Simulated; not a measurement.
An input:

```yaml
crystal:
  lattice:
    - [3.5650230758, 0.0, 0.0]
    - [-1.7825115379, 3.0874005487, 0.0]
    - [0.0, 0.0, 5.6949237014]
  atoms:
    - { symbol: Gd, position: [0.3333333333, 0.6666666667, 0.25], spin: 7.34 }
    - { symbol: Gd, position: [0.6666666667, 0.3333333333, 0.75], spin: 7.34 }
hamiltonian:
  xc: pbesol
  pseudopotentials:
    kind: paw
    paw:
      Gd: "pseudopotentials/Gd.paw"
basis:
  ecutwfc: 420
  fft_grid_basis: typed
kpoints:
  mp_grid: { grid: [13, 13, 8], shift: [0, 0, 0] }
magnetization:
  spin_polarized: true
scf:
  occupations: { method: fermi_dirac, width: 0.05 }
```

Terminal output

```
Warning: the record states the generating functional pbe (its physics header spells it `PBE`), which answers neither for hamiltonian.xc's functional nor for the pbesol family's — results may be inconsistent (PPs are generated against a specific XC)
Engine: dft, x86_64-unknown-linux-gnu
Pseudopotentials: kind: paw
Pseudopotential: Gd, paw, valence charge 18, recommended cutoff 420 eV (normal) 
Functional definition: PBEsol
  exchange = pbesol_x
  correlation = pbesol_c
Crystal: 2 atoms, lattice volume = 62.682 Å³
Basis set: ecut = 420 eV, 1225 PW (Γ)
Bands: 31, of which v1, the nominal top of the filled ones, is band 18 counted from 1 (17 counted from 0)
Symmetry: 24 space group operations
Space group: P63/mmc (ITA 194), of the structure as read, at distance tolerance 4.0e-5 Å
Magnetic group: BNS 194.263 (UNI 1493), of the structure as read, at distance tolerance 4.0e-5 Å
k-points: 105 of 1352
Non-local potential: Gd, projectors of the file, l = 0: 3, l = 1: 2, l = 2: 2, l = 3: 3
PAW form: soft (Blöchl's): semilocal exchange-correlation on the pseudo side does not see the compensation charge
PAW frozen core: Gd, regenerated for the run's functional, and the local potential with it (the file was generated under x = pbe(κ = 0.804, μ = 0.2195149727645171), c = pbe(β = 0.06672455060314922))
PAW one-centre angular grid: Gd, 590 points (default); XC on 64 Gauss nodes
Initial density: superposition of atomic densities (chi_scale 0.1, normalization cell)
Starting moments: Σ|m| = 14.68 μB on 2 of 2 sites
Initial wavefunctions: pseudopotential atomic-orbital guess
Functional: x = pbesol(κ = 0.804, μ = 0.12345679012345678), c = pbesol(β = 0.046)
iter 1 solved again at ethr=1.30e-3 eV; its pass at ethr=3.10e-3 eV (dr2=4.67e-1 eV) is discarded
SCF iter   1: F=—  HF=-18455.420665 eV  |F-HF|=—  |Δ(HF+E_count)|=         —  Δρ=3.07e-2 (↑7.56e-3 ↓3.07e-2)  dr2=4.65e-1  dr2_m=1.80e-1  M=14.606 μB ∫|m|=14.606 μB  β_m=0.30  ethr=1.30e-3  ⟨swp⟩=1.0  Hψ=30725  notcnv=0
Mixer restart at iter 1: flushing history
spin=Collinear: Kerker preconditioning applied to the charge; magnetization (m = ρ↑ − ρ↓) channel mixes plain (no charge-response kernel on spin).
SCF iter   2: F=—  HF=-18455.576456 eV  |F-HF|=—  |Δ(HF+E_count)|=   1.56e-1  Δρ=2.55e-2 (↑7.21e-3 ↓2.55e-2)  dr2=3.12e-1  dr2_m=1.35e-1  M=14.666 μB ∫|m|=14.666 μB  β_m=0.39  ethr=1.29e-3  ⟨swp⟩=2.1  Hψ=8454  notcnv=0
SCF iter   3: F=—  HF=-18455.849879 eV  |F-HF|=—  |Δ(HF+E_count)|=   2.73e-1  Δρ=1.35e-2 (↑2.65e-3 ↓1.35e-2)  dr2=1.33e-1  dr2_m=2.55e-2  M=14.917 μB ∫|m|=14.917 μB  β_m=0.51  ethr=8.66e-4  ⟨swp⟩=2.8  Hψ=13391  notcnv=0  defer=25
SCF iter   4: F=—  HF=-18455.932808 eV  |F-HF|=—  |Δ(HF+E_count)|=   8.29e-2  Δρ=3.60e-3 (↑1.55e-3 ↓3.60e-3)  dr2=5.20e-3  dr2_m=2.34e-3  M=15.107 μB ∫|m|=15.107 μB  β_m=0.75  ethr=3.70e-4  ⟨swp⟩=3.0  Hψ=15107  notcnv=0  defer=24
SCF iter   5: F=—  HF=-18455.941892 eV  |F-HF|=—  |Δ(HF+E_count)|=   9.08e-3  Δρ=1.24e-3 (↑7.16e-4 ↓1.24e-3)  dr2=1.18e-3  dr2_m=3.80e-4  M=15.162 μB ∫|m|=15.162 μB  β_m=0.88  ethr=1.44e-5  ⟨swp⟩=2.1  Hψ=13350  notcnv=0  defer=18
SCF iter   6: F=—  HF=-18455.943123 eV  |F-HF|=—  |Δ(HF+E_count)|=   1.23e-3  Δρ=2.00e-4 (↑2.00e-4 ↓1.70e-4)  dr2=1.47e-5  dr2_m=1.43e-5  M=15.208 μB ∫|m|=15.208 μB  β_m=0.94  ethr=3.28e-6  ⟨swp⟩=2.0  Hψ=11893  notcnv=0  defer=23
SCF iter   7: F=—  HF=-18455.943200 eV  |F-HF|=—  |Δ(HF+E_count)|=   7.75e-5  Δρ=8.07e-5 (↑7.92e-5 ↓8.07e-5)  dr2=2.60e-6  dr2_m=2.83e-6  M=15.220 μB ∫|m|=15.220 μB  β_m=0.97  ethr=4.09e-8  ⟨swp⟩=2.4  Hψ=10735  notcnv=0  defer=23
SCF iter   8: F=—  HF=-18455.943219 eV  |F-HF|=—  |Δ(HF+E_count)|=   1.92e-5  Δρ=2.68e-5 (↑1.17e-5 ↓2.68e-5)  dr2=5.36e-7  dr2_m=1.18e-7  M=15.229 μB ∫|m|=15.229 μB  β_m=0.98  ethr=7.23e-9  ⟨swp⟩=2.5  Hψ=10991  notcnv=0  defer=23
SCF iter   9: F=—  HF=-18455.943221 eV  |F-HF|=—  |Δ(HF+E_count)|=   1.11e-6  Δρ=7.07e-6 (↑4.60e-6 ↓7.07e-6)  dr2=3.43e-8  dr2_m=1.51e-8  M=15.229 μB ∫|m|=15.229 μB  β_m=0.99  ethr=1.49e-9  ⟨swp⟩=2.0  Hψ=10305  notcnv=0  defer=23
SCF iter  10: F=-18455.943221 eV  HF=-18455.943221 eV  |F-HF|=6.11e-10  |Δ(HF+E_count)|=   1.18e-7  Δρ=2.06e-6 (↑3.97e-7 ↓2.06e-6)  dr2=2.72e-9  dr2_m=5.84e-10  M=15.230 μB ∫|m|=15.230 μB  ethr=9.52e-11  ⟨swp⟩=1.4  Hψ=18156  notcnv=0
SCF 1 converged in 10 iterations: F = -18455.943221 eV  dr2 = 2.72e-9
SCF converged after 10 iterations
Magnetization: 15.2300 μB (25.6150 up, 10.3850 down)
Absolute magnetization: 15.2300 μB (∫|ρ↑−ρ↓|, with the PAW one-centre terms)
Spin contamination: 0.0146 ħ² per cell (⟨S²⟩ above its minimum at these occupations)
Per-site moments (μB) at R_I (Å): [(7.338628166751177, 1.4493081787704214), (7.338628166751179, 1.4493081787704214)]
Free energy (F): -18455.943221 eV
Harris-Foulkes:  -18455.943221 eV  (|F-HF|=6.11e-10)
Internal energy: -18455.914272 eV  (E = F + TS)
E sigma→0 (E₀):  -18455.928746 eV
Entropy (-TS):   -0.028949 eV (-14.474 meV/atom)
Fermi energy:    12.862297 eV
--- Per-component energies (eV) ---
  E_band       = -37.975124
  E_kinetic    = 807.010715
  E_local      = -4124.326419  (includes V_loc(G=0)·N_el)
  E_nonlocal   = 585.292032
  E_hartree    = 1705.218574
  E_xc         = -462.645669
  E_vxc        = -504.040473  (∫ρ·V_xc dr)
  E_paw        = -12694.305582  (= ΣΔE_a)
  E_vpaw       = -212.351159  (= ΣTr[D̂ρ^β])
  E_aug_tail   = 0.000000  (compensation charges beyond the density's cutoff)
  E_ewald      = -4273.480265
  E_core_change = 1.322342  (= ΣΔE_core)
  E_smearing   = -0.028949  (= −TS)
  E_closure    = -0.000000  (closes the sum)
  Σ components = -18455.943221   (vs F -18455.943221, Δ=0.00e0)
```

The f occupation was not exhaustively searched.

The run behind this (2 atoms in its input) took 3.1 s (wall time) on 4 threads (processor not recorded). The program was a development build.
